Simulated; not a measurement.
## Relaxing arsenic (bcc)

The calculation used an electronic-structure code, DFT, PBEsol, plane waves (420 eV) with PAW, scalar-relativistic. The PAW files were generated under PBE, with cores re-solved for the functional.

k-point mesh 13×13×13, Fermi-Dirac smearing 0.1 eV, no spin polarisation. Cell and atoms relax.

Starting structure:

```cif
data_structure
_symmetry_space_group_name_H-M 'P 1'
_symmetry_Int_Tables_number 1
_cell_length_a 2.8754
_cell_length_b 2.8754
_cell_length_c 2.8754
_cell_angle_alpha 109.471
_cell_angle_beta 109.471
_cell_angle_gamma 109.471
_cell_volume 18.30
loop_
_atom_site_label
_atom_site_type_symbol
_atom_site_fract_x
_atom_site_fract_y
_atom_site_fract_z
_atom_site_occupancy
As1 As 0.00000 0.00000 0.00000 1
```

Q: What cell does the relaxation end in?

A: Im-3m with a = 3.310 Å; 18.13 Å³ per atom against 18.30 at the start (-0.9 %).

Q: How much energy does the relaxation gain?

A: 0.4 meV per atom.

The PBEsol relaxation behind this took 1.3 s (wall time) on 2 threads of Intel Xeon 6975P-C (Granite Rapids). The host was shared, and the program was a development build.
